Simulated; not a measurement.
A relaxation computed with an electronic-structure code, from input to last step.

```yaml
crystal:
  lattice:
    - [0.0, 4.1003106653, 4.1003106653]
    - [4.1003106653, 0.0, 4.1003106653]
    - [4.1003106653, 4.1003106653, 0.0]
  atoms:
    - { symbol: Rb, position: [0.0, 0.0, 0.0] }
    - { symbol: W, position: [0.5, 0.5, 0.5] }
    - { symbol: O, position: [0.24318, 0.24318, 0.75682] }
    - { symbol: O, position: [0.75682, 0.75682, 0.24318] }
    - { symbol: O, position: [0.75682, 0.24318, 0.24318] }
    - { symbol: O, position: [0.24318, 0.75682, 0.75682] }
    - { symbol: O, position: [0.24318, 0.75682, 0.24318] }
    - { symbol: O, position: [0.75682, 0.24318, 0.75682] }
basis:
  ecutwfc: 420
kpoints:
  mp_grid: { grid: [4, 4, 4] }
hamiltonian:
  xc: pbe
scf:
  occupations: { method: gaussian, width: 0.1 }
  lower_state_search: "off"
output:
  forces: true
  stress: true
  eigenvalues: true
relax:
  adjacent_minimum: "off"
  f_tol: 0.04
  max_steps: 70
  cell: { stress_tol: 0.4 }
```

```bash
dft run input.yaml --threads 1 --pin off --max-ram 2560MiB --backend cpu --events-out ev --progress --plain --runs-dir out
```

Theory: DFT PBE, scalar-relativistic, plane waves, PAW.

Of 14 frames 10 are shown, positions in Å and forces in eV/Å; the SCF threshold varies from step to step. Steps run on the plane waves of an earlier cell, with a Pulay correction in the pressure. The basis is chosen afresh for the last frame, the zero of the energies, and at times for earlier ones too; energy and pressure can step there, also at an unchanged geometry. Here that happened at steps 8 (-87 meV/atom, 4.4 GPa), 12 (-21 meV/atom, 0.6 GPa); frames between the last choice of the basis and such a step carry an error that grows, as the cell changes, to that size.

```xyz
8
Lattice="0.0000 4.1003 4.1003 4.1003 0.0000 4.1003 4.1003 4.1003 0.0000" Properties=species:S:1:pos:R:3:forces:R:3 pbc="T T T" step=1 free_energy_over_end_meV_per_atom=1135.83 pressure_GPa=-6.76
Rb    0.0000    0.0000    0.0000    0.0000    0.0000    0.0000
W     4.1003    4.1003    4.1003    0.0000    0.0000    0.0000
O     4.1003    4.1003    1.9942    0.0000    0.0000    5.9557
O     4.1003    4.1003    6.2064    0.0000    0.0000   -5.9557
O     1.9942    4.1003    4.1003    5.9557    0.0000    0.0000
O     6.2064    4.1003    4.1003   -5.9557    0.0000    0.0000
O     4.1003    1.9942    4.1003    0.0000    5.9557    0.0000
O     4.1003    6.2064    4.1003    0.0000   -5.9557    0.0000
8
Lattice="0.0000 3.9549 3.9549 3.9549 0.0000 3.9549 3.9549 3.9549 0.0000" Properties=species:S:1:pos:R:3:forces:R:3 pbc="T T T" step=2 free_energy_over_end_meV_per_atom=637.55 pressure_GPa=19.12
Rb    0.0000    0.0000    0.0000    0.0000    0.0000    0.0000
W     3.9549    3.9549    3.9549    0.0000    0.0000    0.0000
O     3.9549    3.9549    2.1022    0.0000    0.0000    0.4884
O     3.9549    3.9549    5.8076    0.0000    0.0000   -0.4884
O     2.1022    3.9549    3.9549    0.4884    0.0000    0.0000
O     5.8076    3.9549    3.9549   -0.4884    0.0000    0.0000
O     3.9549    2.1022    3.9549    0.0000    0.4884    0.0000
O     3.9549    5.8076    3.9549    0.0000   -0.4884    0.0000
8
Lattice="0.0000 4.3540 4.3540 4.3540 0.0000 4.3540 4.3540 4.3540 0.0000" Properties=species:S:1:pos:R:3:forces:R:3 pbc="T T T" step=4 free_energy_over_end_meV_per_atom=201.02 pressure_GPa=9.15
Rb    0.0000    0.0000    0.0000    0.0000    0.0000    0.0000
W     4.3540    4.3540    4.3540    0.0000    0.0000    0.0000
O     4.3540    4.3540    2.5029    0.0000    0.0000   -0.7593
O     4.3540    4.3540    6.2052    0.0000    0.0000    0.7593
O     2.5029    4.3540    4.3540   -0.7593    0.0000    0.0000
O     6.2052    4.3540    4.3540    0.7593    0.0000    0.0000
O     4.3540    2.5029    4.3540    0.0000   -0.7593    0.0000
O     4.3540    6.2052    4.3540    0.0000    0.7593    0.0000
8
Lattice="0.0000 4.5590 4.5590 4.5590 0.0000 4.5590 4.5590 4.5590 0.0000" Properties=species:S:1:pos:R:3:forces:R:3 pbc="T T T" step=5 free_energy_over_end_meV_per_atom=143.97 pressure_GPa=0.20
Rb    0.0000    0.0000    0.0000    0.0000    0.0000    0.0000
W     4.5590    4.5590    4.5590    0.0000    0.0000    0.0000
O     4.5590    4.5590    2.6839    0.0000    0.0000   -0.2954
O     4.5590    4.5590    6.4341    0.0000    0.0000    0.2954
O     2.6839    4.5590    4.5590   -0.2954    0.0000    0.0000
O     6.4341    4.5590    4.5590    0.2954    0.0000    0.0000
O     4.5590    2.6839    4.5590    0.0000   -0.2954    0.0000
O     4.5590    6.4341    4.5590    0.0000    0.2954    0.0000
8
Lattice="0.0000 4.5439 4.5439 4.5439 0.0000 4.5439 4.5439 4.5439 0.0000" Properties=species:S:1:pos:R:3:forces:R:3 pbc="T T T" step=7 free_energy_over_end_meV_per_atom=142.16 pressure_GPa=0.00
Rb    0.0000    0.0000    0.0000    0.0000    0.0000    0.0000
W     4.5439    4.5439    4.5439    0.0000    0.0000    0.0000
O     4.5439    4.5439    2.6623    0.0000    0.0000    0.0019
O     4.5439    4.5439    6.4254    0.0000    0.0000   -0.0019
O     2.6623    4.5439    4.5439    0.0019    0.0000    0.0000
O     6.4254    4.5439    4.5439   -0.0019    0.0000    0.0000
O     4.5439    2.6623    4.5439    0.0000    0.0019    0.0000
O     4.5439    6.4254    4.5439    0.0000   -0.0019    0.0000
8
Lattice="0.0000 4.5439 4.5439 4.5439 0.0000 4.5439 4.5439 4.5439 0.0000" Properties=species:S:1:pos:R:3:forces:R:3 pbc="T T T" step=8 free_energy_over_end_meV_per_atom=55.63 pressure_GPa=4.39
Rb    0.0000    0.0000    0.0000    0.0000    0.0000    0.0000
W     4.5439    4.5439    4.5439    0.0000    0.0000    0.0000
O     4.5439    4.5439    2.6623    0.0000    0.0000   -0.0076
O     4.5439    4.5439    6.4254    0.0000    0.0000    0.0076
O     2.6623    4.5439    4.5439   -0.0076    0.0000    0.0000
O     6.4254    4.5439    4.5439    0.0076    0.0000    0.0000
O     4.5439    2.6623    4.5439    0.0000   -0.0076    0.0000
O     4.5439    6.4254    4.5439    0.0000    0.0076    0.0000
8
Lattice="0.0000 4.8533 4.8533 4.8533 0.0000 4.8533 4.8533 4.8533 0.0000" Properties=species:S:1:pos:R:3:forces:R:3 pbc="T T T" step=10 free_energy_over_end_meV_per_atom=31.97 pressure_GPa=-0.93
Rb    0.0000    0.0000    0.0000    0.0000    0.0000    0.0000
W     4.8533    4.8533    4.8533    0.0000    0.0000    0.0000
O     4.8533    4.8533    2.9586    0.0000    0.0000   -0.0380
O     4.8533    4.8533    6.7480    0.0000    0.0000    0.0380
O     2.9586    4.8533    4.8533   -0.0380    0.0000    0.0000
O     6.7480    4.8533    4.8533    0.0380    0.0000    0.0000
O     4.8533    2.9586    4.8533    0.0000   -0.0380    0.0000
O     4.8533    6.7480    4.8533    0.0000    0.0380    0.0000
8
Lattice="0.0000 4.7861 4.7861 4.7861 0.0000 4.7861 4.7861 4.7861 0.0000" Properties=species:S:1:pos:R:3:forces:R:3 pbc="T T T" step=11 free_energy_over_end_meV_per_atom=22.43 pressure_GPa=0.00
Rb    0.0000    0.0000    0.0000    0.0000    0.0000    0.0000
W     4.7861    4.7861    4.7861    0.0000    0.0000    0.0000
O     4.7861    4.7861    2.8921    0.0000    0.0000    0.0046
O     4.7861    4.7861    6.6801    0.0000    0.0000   -0.0046
O     2.8921    4.7861    4.7861    0.0046    0.0000    0.0000
O     6.6801    4.7861    4.7861   -0.0046    0.0000    0.0000
O     4.7861    2.8921    4.7861    0.0000    0.0046    0.0000
O     4.7861    6.6801    4.7861    0.0000   -0.0046    0.0000
8
Lattice="0.0000 4.8241 4.8241 4.8241 0.0000 4.8241 4.8241 4.8241 0.0000" Properties=species:S:1:pos:R:3:forces:R:3 pbc="T T T" step=13 free_energy_over_end_meV_per_atom=1.47 pressure_GPa=0.25
Rb    0.0000    0.0000    0.0000    0.0000    0.0000    0.0000
W     4.8241    4.8241    4.8241    0.0000    0.0000    0.0000
O     4.8241    4.8241    2.9288    0.0000    0.0000    0.0052
O     4.8241    4.8241    6.7195    0.0000    0.0000   -0.0052
O     2.9288    4.8241    4.8241    0.0052    0.0000    0.0000
O     6.7195    4.8241    4.8241   -0.0052    0.0000    0.0000
O     4.8241    2.9288    4.8241    0.0000    0.0052    0.0000
O     4.8241    6.7195    4.8241    0.0000   -0.0052    0.0000
8
Lattice="0.0000 4.8241 4.8241 4.8241 0.0000 4.8241 4.8241 4.8241 0.0000" Properties=species:S:1:pos:R:3:forces:R:3 pbc="T T T" step=14 free_energy_over_end_meV_per_atom=0.00 pressure_GPa=0.27
Rb    0.0000    0.0000    0.0000    0.0000    0.0000    0.0000
W     4.8241    4.8241    4.8241    0.0000    0.0000    0.0000
O     4.8241    4.8241    2.9288    0.0000    0.0000    0.0044
O     4.8241    4.8241    6.7195    0.0000    0.0000   -0.0044
O     2.9288    4.8241    4.8241    0.0044    0.0000    0.0000
O     6.7195    4.8241    4.8241   -0.0044    0.0000    0.0000
O     4.8241    2.9288    4.8241    0.0000    0.0044    0.0000
O     4.8241    6.7195    4.8241    0.0000   -0.0044    0.0000
```

The start puts this composition into another compound's structure type, which needn't suit it. The cell swells from 17.2 to 28.1 Å³ an atom, so the end can be far from any stable crystal. At the end the space group is Fm-3m (tolerance 0.05 Å).

The run took 56 s on 1 thread of Arm Neoverse V2 (shared host), peak memory 0.47 GiB.

The k mesh is coarse. Spin–orbit coupling is left out, which can shift energies with elements as heavy as these. Spin polarisation was left out, and a magnetic state may lie lower.